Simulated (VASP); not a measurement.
## 2H-WS2 monolayer and its bilayer

What are the lattice, gap and band positions of 2H-WS2 monolayer, and what does a second sheet change?

Calculated with VASP 6.6.1; PBE with D3(BJ), no spin polarisation; plane waves and PAW (W, S), in the first sound run; inputs show where later runs differ.

## 1. Set-up

The cell holds 3 atoms: 1 W and 2 S. Cell: a = 3.180 Å, b = 3.180 Å, c = 22.000 Å, α = 90.0°, β = 90.0°, γ = 120.0°. Vacuum lies along c.

## 2. Relaxing the monolayer

The sheet's cell relaxes in its plane with the atoms, while the vacuum is kept.

File INCAR:

```
SYSTEM = WS2
PREC = Normal
ENCUT = 350
EDIFF = 1E-06
NELM = 120
ISMEAR = 0
SIGMA = 0.03
LREAL = .FALSE.
ALGO = Normal
GGA = PE
IVDW = 12
NBANDS = 15
LASPH = .TRUE.
LORBIT = 11
LWAVE = .FALSE.
LCHARG = .FALSE.
KPAR = 4
IBRION = 2
NSW = 50
ISIF = 3
EDIFFG = -0.015
POTIM = 0.4
IDIPOL = 3
LDIPOL = .TRUE.
DIPOL = 0.5 0.5 0.5
LATTICE_CONSTRAINTS = .TRUE. .TRUE. .FALSE.
```

File POSCAR:

```
WS2
1.0
    3.1800000000      0.0000000000      0.0000000000
   -1.5900000000      2.7539607840      0.0000000000
    0.0000000000      0.0000000000     22.0000000000
W S
1 2
Direct
    0.3333333333      0.6666666667      0.5000000000
    0.6666666667      0.3333333333      0.4288636364
    0.6666666667      0.3333333333      0.5711363636
```

File KPOINTS:

```
Automatic mesh
0
Gamma
12 12 1
0 0 0
```

PAW data sets: W and S (PBE family, release 64).

The run is started by

```bash
mpirun -np 4 vasp_std
```

The program printed:

```text
[banner, memory and clock lines left out]
running    4 mpi-ranks, on    1 nodes
 distrk:  each k-point on    1 cores,    4 groups
 distr:  one band on    1 cores,    1 groups

 POSCAR found type information on POSCAR W S
 POSCAR found :  2 types and       3 ions
 LDA part: xc-table for (Slater+PW92), standard interpolation
 POSCAR, INCAR and KPOINTS ok, starting setup
 FFT: planning ... GRIDC
 FFT: planning ... GRID_SOFT
 FFT: planning ... GRID
 WAVECAR not read
 entering main loop
       N       E                     dE             d eps       ncg     rms          rms(c)
DAV:   1     0.108759149642E+03    0.10876E+03   -0.51257E+03   570   0.647E+02
DAV:   2    -0.127348715145E+02   -0.12149E+03   -0.11423E+03   902   0.161E+02
DAV:   3    -0.249548892000E+02   -0.12220E+02   -0.12108E+02   829   0.611E+01
DAV:   4    -0.251826188921E+02   -0.22773E+00   -0.22648E+00   726   0.100E+01
DAV:   5    -0.251885961309E+02   -0.59772E-02   -0.59751E-02   787   0.155E+00    0.281E+01
DAV:   6    -0.239327858055E+02    0.12558E+01   -0.35218E+00   855   0.133E+01    0.122E+01
DAV:   7    -0.237958438535E+02    0.13694E+00   -0.10867E+00   738   0.836E+00    0.615E+00
DAV:   8    -0.237214357113E+02    0.74408E-01   -0.15640E-01   745   0.333E+00    0.912E-01
DAV:   9    -0.237198003215E+02    0.16354E-02   -0.27210E-02   815   0.114E+00    0.453E-01
DAV:  10    -0.237179544321E+02    0.18459E-02   -0.67825E-03   787   0.577E-01    0.207E-01
DAV:  11    -0.237178501324E+02    0.10430E-03   -0.53748E-04   752   0.189E-01    0.725E-02
DAV:  12    -0.237175893861E+02    0.26075E-03   -0.32317E-04   794   0.106E-01    0.374E-02
DAV:  13    -0.237176242164E+02   -0.34830E-04   -0.37361E-05   696   0.401E-02    0.235E-02
DAV:  14    -0.237179072700E+02   -0.28305E-03   -0.51227E-05   647   0.357E-02    0.312E-02
DAV:  15    -0.237179663299E+02   -0.59060E-04   -0.10746E-05   759   0.182E-02    0.763E-03
DAV:  16    -0.237180857516E+02   -0.11942E-03   -0.53063E-06   702   0.117E-02    0.896E-03
DAV:  17    -0.237181025734E+02   -0.16822E-04   -0.36984E-07   678   0.388E-03    0.192E-03
DAV:  18    -0.237181282264E+02   -0.25653E-04   -0.51356E-07   583   0.360E-03    0.308E-03
DAV:  19    -0.237181355896E+02   -0.73632E-05   -0.20715E-07   642   0.238E-03    0.412E-04
DAV:  20    -0.237181384078E+02   -0.28182E-05   -0.59513E-08   586   0.153E-03    0.102E-03
DAV:  21    -0.237181392919E+02   -0.88403E-06   -0.25661E-08   537   0.661E-04
   1 F= -.24638160E+02 E0= -.24638160E+02  d E =-.246382E+02
 curvature:   0.00 expect dE= 0.000E+00 dE for cont linesearch  0.000E+00
 trial: gam= 0.00000 g(F)=  0.190E-04 g(S)=  0.183E-01 ort = 0.000E+00 (trialstep = 0.100E+01)
 search vector abs. value=  0.184E-01
 bond charge predicted
       N       E                     dE             d eps       ncg     rms          rms(c)
DAV:   1    -0.237250993353E+02   -0.69609E-02   -0.86380E-01   598   0.587E+00    0.153E+00
DAV:   2    -0.237063667633E+02    0.18733E-01   -0.38470E-02   731   0.155E+00    0.116E+00
DAV:   3    -0.237014359134E+02    0.49308E-02   -0.12378E-02   717   0.767E-01    0.333E-01
DAV:   4    -0.237005281110E+02    0.90780E-03   -0.35130E-03   661   0.335E-01    0.170E-01
DAV:   5    -0.237005682717E+02   -0.40161E-04   -0.19869E-04   752   0.940E-02    0.140E-01
DAV:   6    -0.237005719123E+02   -0.36406E-05   -0.10078E-04   830   0.866E-02    0.617E-02
DAV:   7    -0.237005430834E+02    0.28829E-04   -0.75949E-05   724   0.520E-02    0.210E-02
DAV:   8    -0.237005455561E+02   -0.24727E-05   -0.99997E-06   710   0.201E-02    0.146E-02
DAV:   9    -0.237005470674E+02   -0.15113E-05   -0.14384E-06   587   0.655E-03    0.183E-03
DAV:  10    -0.237005507230E+02   -0.36556E-05   -0.35498E-07   523   0.311E-03    0.313E-03
DAV:  11    -0.237005546934E+02   -0.39704E-05   -0.28676E-07   558   0.242E-03    0.196E-03
DAV:  12    -0.237005573987E+02   -0.27053E-05   -0.14441E-07   593   0.170E-03    0.126E-03
DAV:  13    -0.237005596626E+02   -0.22639E-05   -0.14575E-07   530   0.133E-03    0.314E-04
DAV:  14    -0.237005603976E+02   -0.73500E-06   -0.24591E-08   621   0.681E-04
   2 F= -.24641917E+02 E0= -.24641917E+02  d E =-.375626E-02
[...]
3 F= -.24643999E+02 E0= -.24643999E+02  d E =-.583885E-02
[...]
4 F= -.24645450E+02 E0= -.24645450E+02  d E =-.145077E-02
 trial-energy change:   -0.001451  1 .order   -0.001443   -0.002070   -0.000815
 step:   1.4918(harm=  1.5278)  dis= 0.00992  next Energy=   -24.645701 (dE=-0.170E-02)
 bond charge predicted
       N       E                     dE             d eps       ncg     rms          rms(c)
DAV:   1    -0.237108098109E+02    0.30686E-03   -0.31395E-02   584   0.991E-01    0.139E-01
DAV:   2    -0.237108446515E+02   -0.34841E-04   -0.16820E-03   738   0.296E-01    0.849E-02
DAV:   3    -0.237108269006E+02    0.17751E-04   -0.37572E-05   731   0.441E-02    0.698E-02
DAV:   4    -0.237108129799E+02    0.13921E-04   -0.25993E-05   738   0.274E-02    0.250E-02
DAV:   5    -0.237108118363E+02    0.11435E-05   -0.69394E-06   774   0.183E-02    0.133E-02
DAV:   6    -0.237108116542E+02    0.18210E-06   -0.58087E-07   642   0.575E-03
   5 F= -.24645730E+02 E0= -.24645730E+02  d E =-.173069E-02
 curvature:  -0.86 expect dE=-0.589E-05 dE for cont linesearch -0.243E-05
 trial: gam=-0.04476 g(F)=  0.488E-05 g(S)=  0.199E-05 ort = 0.846E-04 (trialstep = 0.104E+01)
 search vector abs. value=  0.434E-05
 reached required accuracy - stopping structural energy minimisation
```

Run time: 13 s. Hardware: 4 MPI ranks of Intel Xeon 6975P-C (Granite Rapids), shared host; peak memory 0.79 GiB; 50 s of CPU time.

The logs omit lines about the potential files and the build; timing stands in the text.

From OUTCAR (step 2):

```text
ion  position               nearest neighbor table
   1  0.333  0.667  0.500-   2 2.41   3 2.41   2 2.41   3 2.41   2 2.41   3 2.41
   2  0.667  0.333  0.429-   1 2.41   1 2.41   1 2.41
   3  0.667  0.333  0.571-   1 2.41   1 2.41   1 2.41

  LATTYP: Found a hexagonal cell.
 ALAT       =     3.1800000000
 C/A-ratio  =     6.9182389937

 Subroutine GETGRP returns: Found 12 space group operations
 (whereof 12 operations were pure point group operations)

The static configuration has the point symmetry D_3h.

 Found     19 irreducible k-points:

   k-points           NKPTS =     19   k-points in BZ     NKDIM =     19   number of bands    NBANDS=     15

   dimension x,y,z NGX =    16 NGY =   16 NGZ =  108
   dimension x,y,z NGXF=    32 NGYF=   32 NGZF=  216

   ENCUT  =  350.0 eV  25.72 Ry    5.07 a.u.   4.85  4.85 33.56*2*pi/ulx,y,z

   NELECT =      18.0000    total number of electrons

 k-points in reciprocal lattice and weights: Automatic mesh
   0.00000000  0.00000000  0.00000000       0.007
   0.08333333  0.00000000  0.00000000       0.042
   0.16666667 -0.00000000  0.00000000       0.042
   0.25000000 -0.00000000  0.00000000       0.042
   0.33333333  0.00000000  0.00000000       0.042
   0.41666667 -0.00000000  0.00000000       0.042
   0.50000000 -0.00000000  0.00000000       0.021
   0.08333333  0.08333333  0.00000000       0.042
   0.16666667  0.08333333  0.00000000       0.083
[...]
0.33333333  0.25000000  0.00000000       0.083
   0.33333333  0.33333333  0.00000000       0.014

 Edisp (eV)   -0.93433

 dipolmoment           0.000000      0.000000     -0.000000 electrons x Angstroem

 average (electrostatic) potential at core
       1 -48.1488       2 -93.9241       3 -93.9241

 E-fermi :  -2.2611

 k-point     1 :       0.0000    0.0000    0.0000
  band No.  band energies     occupation
    ...
      5      -5.2651      2.00000
      6      -4.6594      2.00000
      7      -4.0060      2.00000
      8      -4.0060      2.00000
      9      -2.6193      2.00000
     10       0.5080      0.00000
     11       0.5080      0.00000
     12       0.6364      0.00000
     13       0.6364      0.00000
     14       2.5770      0.00000
    ...

 k-point     2 :       0.0833    0.0000    0.0000
  band No.  band energies     occupation
    ...
      5      -5.1485      2.00000
      6      -5.0233      2.00000
      7      -4.1923      2.00000
      8      -3.8532      2.00000
      9      -2.6667      2.00000
     10       0.3346      0.00000
     11       0.4031      0.00000
     12       0.5309      0.00000
     13       0.7235      0.00000
     14       2.8216      0.00000
    ...

 k-point     3 :       0.1667   -0.0000    0.0000
  band No.  band energies     occupation
    ...
      5      -5.6640      2.00000
      6      -4.8274      2.00000
      7      -4.6258      2.00000
      8      -3.8801      2.00000
      9      -2.9036      2.00000
     10      -0.1073      0.00000
     11       0.3035      0.00000
     12       0.4119      0.00000
     13       1.2134      0.00000
     14       3.2813      0.00000
    ...

 Edisp (eV)   -0.93492

  Total       0.00880     0.00880    -0.03601     0.00000     0.00000     0.00000
  in kB       0.07443     0.07443    -0.30466     0.00000     0.00000     0.00000
  external pressure =       -0.05 kB  Pullay stress =        0.00 kB

  energy-cutoff  :      350.00
  volume of cell :      189.36
      direct lattice vectors                 reciprocal lattice vectors
     3.152581910 -0.000000000  0.000000000     0.317200323  0.183135692  0.000000000
    -1.576290955  2.730216022  0.000000000     0.000000000  0.366271384  0.000000000
     0.000000000  0.000000000 22.000000000     0.000000000  0.000000000  0.045454545

 POSITION                                       TOTAL-FORCE (eV/Angst)
 -----------------------------------------------------------------------------------
     -0.00000      1.82014     11.00000         0.000000      0.000000      0.000000
      1.57629      0.91007      9.42470        -0.000000     -0.000000     -0.007954
      1.57629      0.91007     12.57530         0.000000      0.000000      0.007954
 -----------------------------------------------------------------------------------
    total drift:                               -0.000002      0.000001      0.000000

  FREE ENERGIE OF THE ION-ELECTRON SYSTEM (eV)
  ---------------------------------------------------
  free  energy   TOTEN  =       -24.6457300078 eV

  energy  without entropy=      -24.6457300078  energy(sigma->0) =      -24.64573001

 reached required accuracy - stopping structural energy minimisation

 vacuum level on the upper side and lower side of the slab         3.119         3.119

 total charge
# of ion       s       p       d       tot
------------------------------------------
    1        0.568   0.721   4.275   5.564
    2        1.359   2.362   0.000   3.722
    3        1.359   2.362   0.000   3.722
--------------------------------------------------
tot          3.287   5.446   4.275  13.007

[... 3 further parts left out ...]
```

CONTCAR:

```
WS2
   1.00000000000000
     3.1525819104246469   -0.0000000000000000    0.0000000000000000
    -1.5762909552123234    2.7302160219053992    0.0000000000000000
     0.0000000000000000    0.0000000000000000   22.0000000000000000
  W               S
     1     2
Direct
     0.3333333332999970    0.6666666667000030    0.5000000000000000
     0.6666666667000030    0.3333333332999970    0.4283955868299196
     0.6666666667000030    0.3333333332999970    0.5716044131700804
```

This run has no spin polarisation, although W can carry a moment. The gap is read on the k-mesh alone, so it is an upper bound where the band edges lie off the mesh. The data set W keeps the semicore shell frozen, which is cheaper and a little less accurate. The run keeps the 12 symmetry operations of its start, so it cannot find a distortion of lower symmetry.

The steps of the relaxation:

| step | energy less that of the first step (eV) | largest force (eV/Å) | pressure (GPa) | volume (Å³) |
| --- | --- | --- | --- | --- |
| 1 | 0.0000 | 0.0157 | -0.47 | 192.67 |
| 2 | -0.0038 | 0.2649 | 0.52 | 188.50 |
| 3 | -0.0058 | 0.1703 | 0.14 | 190.04 |
| 4 | -0.0073 | 0.0685 | 0.05 | 189.62 |
| 5 | -0.0076 | 0.0080 | -0.01 | 189.36 |

| cell as run | before | after | change |
| --- | --- | --- | --- |
| a (Å) | 3.180 | 3.153 | -0.9 % |
| b (Å) | 3.180 | 3.153 | -0.9 % |

The atoms that moved most (Å, along periodic axes as changes of fractional coordinates times the final cell, across vacuum about the mean position):

| atom | dx | dy | dz | length |
| --- | --- | --- | --- | --- |
| S2 | 0.000 | 0.000 | -0.010 | 0.010 |
| S3 | 0.000 | 0.000 | 0.010 | 0.010 |

Final coordinates:

```xyz
3
Lattice="3.1526 0.0000 0.0000 -1.5763 2.7302 0.0000 0.0000 0.0000 22.0000" Properties=species:S:1:pos:R:3
W     0.0000    1.8201   11.0000
S     1.5763    0.9101    9.4247
S     1.5763    0.9101   12.5753
```

Numbers from this step:

| Quantity | Value |
| --- | --- |
| electronic cycles | 56 |
| electrons | 18 |
| free energy (TOTEN) | -24.65 eV |
| Fermi energy | -2.261 eV |
| metallic | no |
| dipole moment | 0, 0, 0 e·Å |
| gap on the k-mesh | 1.936 eV |
| least direct gap on the k-mesh | 1.936 eV |

The run ended after 5 ionic steps, 0.008 eV below its first step, once forces and stress met EDIFFG = -0.015.

## 3. A second relaxation

The plane waves were chosen for the start cell, so the relaxation is repeated from its end.

Changes to INCAR since step 2:

```diff
@@ -18,3 +18,3 @@
 IBRION = 2
-NSW = 50
+NSW = 30
 ISIF = 3
```

File POSCAR:

```
WS2
1.0
    3.1525819104      0.0000000000      0.0000000000
   -1.5762909552      2.7302160219      0.0000000000
    0.0000000000      0.0000000000     22.0000000000
W S
1 2
Direct
    0.3333333333      0.6666666667      0.5000000000
    0.6666666667      0.3333333333      0.4283955868
    0.6666666667      0.3333333333      0.5716044132
```

KPOINTS is that of step 2.

The run is started by

```bash
mpirun -np 4 vasp_std
```

The program printed:

```text
[... set-up lines as in an earlier step ...]
 entering main loop
       N       E                     dE             d eps       ncg     rms          rms(c)
DAV:   1     0.113723880931E+03    0.11372E+03   -0.52214E+03   570   0.651E+02
DAV:   2    -0.124739926884E+02   -0.12620E+03   -0.11761E+03   905   0.161E+02
DAV:   3    -0.249157472931E+02   -0.12442E+02   -0.12324E+02   808   0.621E+01
DAV:   4    -0.251388696170E+02   -0.22312E+00   -0.22231E+00   718   0.103E+01
DAV:   5    -0.251452339211E+02   -0.63643E-02   -0.63621E-02   817   0.161E+00    0.286E+01
DAV:   6    -0.239289305083E+02    0.12163E+01   -0.33421E+00   855   0.131E+01    0.125E+01
DAV:   7    -0.237903381722E+02    0.13859E+00   -0.11286E+00   738   0.842E+00    0.618E+00
DAV:   8    -0.237131286199E+02    0.77210E-01   -0.16355E-01   752   0.344E+00    0.941E-01
DAV:   9    -0.237115842700E+02    0.15443E-02   -0.29005E-02   822   0.117E+00    0.489E-01
DAV:  10    -0.237094958487E+02    0.20884E-02   -0.76389E-03   787   0.613E-01    0.220E-01
DAV:  11    -0.237094013749E+02    0.94474E-04   -0.60931E-04   724   0.201E-01    0.699E-02
DAV:  12    -0.237091435320E+02    0.25784E-03   -0.27042E-04   794   0.983E-02    0.422E-02
DAV:  13    -0.237091541306E+02   -0.10599E-04   -0.66093E-05   752   0.429E-02    0.251E-02
DAV:  14    -0.237094548380E+02   -0.30071E-03   -0.47728E-05   668   0.349E-02    0.356E-02
DAV:  15    -0.237095202274E+02   -0.65389E-04   -0.11275E-05   759   0.190E-02    0.632E-03
DAV:  16    -0.237096501788E+02   -0.12995E-03   -0.49987E-06   687   0.111E-02    0.101E-02
DAV:  17    -0.237096719678E+02   -0.21789E-04   -0.47548E-07   678   0.444E-03    0.217E-03
DAV:  18    -0.237097001886E+02   -0.28221E-04   -0.70970E-07   592   0.397E-03    0.221E-03
DAV:  19    -0.237097053784E+02   -0.51897E-05   -0.12658E-07   670   0.187E-03    0.621E-04
DAV:  20    -0.237097088019E+02   -0.34235E-05   -0.85636E-08   537   0.141E-03    0.987E-04
DAV:  21    -0.237097092283E+02   -0.42641E-06   -0.13675E-08   565   0.572E-04
   1 F= -.24644628E+02 E0= -.24644628E+02  d E =-.246446E+02
 curvature:   0.00 expect dE= 0.000E+00 dE for cont linesearch  0.000E+00
 trial: gam= 0.00000 g(F)=  0.618E-05 g(S)=  0.444E-07 ort = 0.000E+00 (trialstep = 0.100E+01)
 search vector abs. value=  0.623E-05
 reached required accuracy - stopping structural energy minimisation
```

The job ended after 4.6 s (4 MPI ranks; peak memory 0.67 GiB; 16 s of CPU time).

OUTCAR, selected parts (step 3):

```text
  LATTYP: Found a hexagonal cell.
 ALAT       =     3.1525819104
 C/A-ratio  =     6.9784071042

The static configuration has the point symmetry D_3h.

 Found     19 irreducible k-points:

   dimension x,y,z NGX =    14 NGY =   14 NGZ =  108
   dimension x,y,z NGXF=    28 NGYF=   28 NGZF=  216

   ENCUT  =  350.0 eV  25.72 Ry    5.07 a.u.   4.81  4.81 33.56*2*pi/ulx,y,z

   NELECT =      18.0000    total number of electrons

 dipolmoment           0.000000      0.000000      0.000000 electrons x Angstroem

 E-fermi :  -2.2592

 k-point     1 :       0.0000    0.0000    0.0000
  band No.  band energies     occupation
    ...
      5      -5.2633      2.00000
      6      -4.6578      2.00000
      7      -4.0041      2.00000
      8      -4.0041      2.00000
      9      -2.6176      2.00000
     10       0.5100      0.00000
     11       0.5100      0.00000
     12       0.6382      0.00000
     13       0.6382      0.00000
     14       2.5877      0.00000
    ...

 k-point     2 :       0.0833    0.0000    0.0000
  band No.  band energies     occupation
    ...
      5      -5.1467      2.00000
      6      -5.0216      2.00000
      7      -4.1906      2.00000
      8      -3.8515      2.00000
      9      -2.6650      2.00000
     10       0.3363      0.00000
     11       0.4050      0.00000
     12       0.5326      0.00000
     13       0.7253      0.00000
     14       2.8338      0.00000
    ...

 Edisp (eV)   -0.93492

  Total      -0.00131    -0.00131    -0.04518     0.00000    -0.00000     0.00000
  in kB      -0.01112    -0.01112    -0.38230     0.00000    -0.00000     0.00000
  external pressure =       -0.13 kB  Pullay stress =        0.00 kB

  energy-cutoff  :      350.00
  volume of cell :      189.36
      direct lattice vectors                 reciprocal lattice vectors
     3.152581910  0.000000000  0.000000000     0.317200323  0.183135692  0.000000000
    -1.576290955  2.730216022  0.000000000     0.000000000  0.366271384  0.000000000
     0.000000000  0.000000000 22.000000000     0.000000000  0.000000000  0.045454545

 POSITION                                       TOTAL-FORCE (eV/Angst)
 -----------------------------------------------------------------------------------
     -0.00000      1.82014     11.00000        -0.000000     -0.000000      0.000000
      1.57629      0.91007      9.42470         0.000000      0.000000     -0.008949
      1.57629      0.91007     12.57530         0.000000     -0.000000      0.008949
 -----------------------------------------------------------------------------------
    total drift:                                0.000004     -0.000002      0.000000

  FREE ENERGIE OF THE ION-ELECTRON SYSTEM (eV)
  ---------------------------------------------------
  free  energy   TOTEN  =       -24.6446275818 eV

  energy  without entropy=      -24.6446275818  energy(sigma->0) =      -24.64462758

 vacuum level on the upper side and lower side of the slab         3.028         3.028

 total charge
# of ion       s       p       d       tot
------------------------------------------
    1        0.568   0.721   4.277   5.566
    2        1.359   2.363   0.000   3.722
    3        1.359   2.363   0.000   3.722
--------------------------------------------------
tot          3.287   5.446   4.277  13.009

[... 3 parts as in an earlier step ...]

[... 7 further parts left out ...]
```

CONTCAR:

```
WS2
   1.00000000000000
     3.1525819103999999    0.0000000000000000    0.0000000000000000
    -1.5762909552000000    2.7302160219000000    0.0000000000000000
     0.0000000000000000    0.0000000000000000   22.0000000000000000
  W               S
     1     2
Direct
     0.3333333332999970    0.6666666667000030    0.5000000000000000
     0.6666666667000030    0.3333333332999970    0.4283955868000007
     0.6666666667000030    0.3333333332999970    0.5716044131999993
```

Little changed from the start: no atom moved by 0.005 Å and no cell edge by 0.1 %.

Numbers from this step:

* electronic cycles: 21
* free energy (TOTEN): -24.64 eV
* Fermi energy: -2.259 eV

The start already met the threshold, so nothing moved.

(Part 1 of 5 ends here.)

[Lines on the potential files, build, host, timing and source positions are cut from VASP's logs without a mark.]

[Logs are printed without paths, hosts, clocks, repeated set-up lines and the standing remarks that a program may print on its own settings, such as how far it seeks lower states.]

[Hosts, paths, dates, database ids (printed as entryN), source tags and the programs' standing remarks are cut or masked in the printed files.]

[Runs that stopped without an error message from VASP are left out.]

[In band tables of VASP the shares of atoms and orbitals are scaled to a sum of 1 inside the atoms' spheres.]
